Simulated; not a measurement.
## Al5InN6: stable or not

The cell was found from a structure generator's guess, not taken from experiment.

Level of theory: DFT PBE, scalar-relativistic, plane waves, PAW. Cutoff 420 eV, Γ-centred 8×8×2 mesh (12-atom cell), Gaussian smearing of 0.02 eV, no spin polarisation.

```cif
data_structure
_symmetry_space_group_name_H-M 'P-4m2'
_symmetry_Int_Tables_number 115
_cell_length_a 3.1848
_cell_length_b 3.1848
_cell_length_c 13.5460
_cell_angle_alpha 90.000
_cell_angle_beta 90.000
_cell_angle_gamma 90.000
_cell_volume 137.39
loop_
_atom_site_label
_atom_site_type_symbol
_atom_site_symmetry_multiplicity
_atom_site_Wyckoff_symbol
_atom_site_fract_x
_atom_site_fract_y
_atom_site_fract_z
_atom_site_occupancy
Al1 Al 2 e 0.00000 0.00000 0.84165 1
Al2 Al 1 b 0.50000 0.50000 0.00000 1
Al3 Al 2 f 0.50000 0.50000 0.31691 1
In1 In 1 d 0.00000 0.00000 0.50000 1
N1 N 2 g 0.50000 0.00000 0.07917 1
N2 N 2 g 0.00000 0.50000 0.23755 1
N3 N 2 g 0.50000 0.00000 0.39420 1
```

Energies over the elements count from the elements' standard structures at the same level (N₂ as a molecule), with no fitted energy shifts.

Problem. These tests were run: energy against the elements; phonons on a 2×2×1 q mesh. What do they show?

Solution.

```json
{"test": "energy against the elements", "result": "−1.064 eV/atom"}
{"test": "phonons on a 2×2×1 q mesh", "result": "no imaginary mode on the mesh"}
```

It fails none of these tests. Other phases of the system weren't compared here, so this isn't yet thermodynamic stability.

The run for the phonons used an 8×8×2 k mesh.

Wall-clock times, where recorded: PBE single point (12 atoms), 2.7 s; PBE cell relaxation (12 atoms), 11 s; PBE phonon run, 11 min. They ran on 4 threads of Intel Xeon Platinum 8259CL (Skylake/Cascade Lake). Launch command: `dft run input.yaml --threads 4 --pin off --max-ram 8192MiB --backend cpu --events-out ev --progress --plain --runs-dir out`. This isn't a like-for-like benchmark. The hosts were shared, and the program was a development build.
